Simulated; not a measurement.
RbBr in the zincblende structure, relaxed with r2SCAN, was run under altered settings. All numbers are computed, without spin polarisation but where a row says otherwise.

```
CELL_PARAMETERS angstrom
0.00000 3.86950 3.86950
3.86950 0.00000 3.86950
3.86950 3.86950 0.00000
ATOMIC_POSITIONS crystal
Rb 0.00000 0.00000 0.00000
Br 0.25000 0.25000 0.25000
```

The base run's other keys:
```yaml
kpoints:
  mp_grid: { grid: [4, 4, 4] }
hamiltonian:
  xc: hse06
scf:
  occupations: { method: fixed }
  n_extra_bands: 4
```

It takes 10 iterations with 2229 plane waves at 420 eV and 8 k points, and leaves a mean stress of +0.07 GPa. The gap over this mesh is 5.172 eV. It ran on 4 threads of Arm Neoverse N1, on a shared host.

Outcomes, with energy and stress as changes against the base:
```
                                  setting    outcome  ΔF (meV/atom)  Δ mean stress (GPa)  gap on the mesh (eV)  iterations  wall time
PBE hybrid, exx coeff 0.35, omega 0.3 1/Å  converged              –                  0.0                 5.301          10       14 s
 PBE hybrid, exx coeff 0.1, omega 0.3 1/Å  converged              –                 +0.1                 4.418           9       13 s
 PBE hybrid, exx coeff 0.5, omega 0.3 1/Å  converged              –                 -0.1                 5.845          14       18 s
 PBE hybrid, exx coeff 0.1, omega 0.5 1/Å  converged              –                 +0.1                 4.288           9       13 s
PBE hybrid, exx coeff -0.2, omega 0.5 1/Å    refused              –                    –                     –           –     0.03 s
                     scf.mixing.beta: 1.0  converged            0.0                  0.0                 5.172          11       14 s
```
A dash marks a value that wasn't obtained or can't be compared. Stress is positive in compression. The base took 14 s.

- PBE hybrid, exx coeff 0.35, omega 0.3 1/Å. That is 35 % exact exchange, screened with ω = 0.3 1/Å, against HSE06's 25 % screened at 0.208 1/Å. The mean stress moves by 0.0 GPa and the gap on the mesh by +0.128 eV (to 5.301). Totals of different functionals aren't comparable.
- PBE hybrid, exx coeff 0.1, omega 0.3 1/Å. That is 10 % exact exchange, screened with ω = 0.3 1/Å, against HSE06's 25 % screened at 0.208 1/Å. The mean stress moves by +0.1 GPa and the gap on the mesh by -0.754 eV (to 4.418). Totals of different functionals aren't comparable.
- PBE hybrid, exx coeff 0.5, omega 0.3 1/Å. That is 50 % exact exchange, screened with ω = 0.3 1/Å, against HSE06's 25 % screened at 0.208 1/Å. The mean stress moves by -0.1 GPa and the gap on the mesh by +0.673 eV (to 5.845). Totals of different functionals aren't comparable.
- PBE hybrid, exx coeff 0.1, omega 0.5 1/Å. That is 10 % exact exchange, screened with ω = 0.5 1/Å, against HSE06's 25 % screened at 0.208 1/Å. The mean stress moves by +0.1 GPa and the gap on the mesh by -0.884 eV (to 4.288). Totals of different functionals aren't comparable.
- PBE hybrid, exx coeff -0.2, omega 0.5 1/Å. The program doesn't start. Error: invalid value for `hamiltonian.xc.exx.coeff`: must be finite and in (0, 1]; got -0.2

Within 1 meV an atom, 0.1 GPa and 0.005 eV of the base stay: scf.mixing.beta: 1.0.

Spin-orbit coupling is left out.

The program warns that its thresholds are loose for a hybrid's stress.

The meshes of the hybrids are coarse, so their gaps aren't converged to the digits shown.
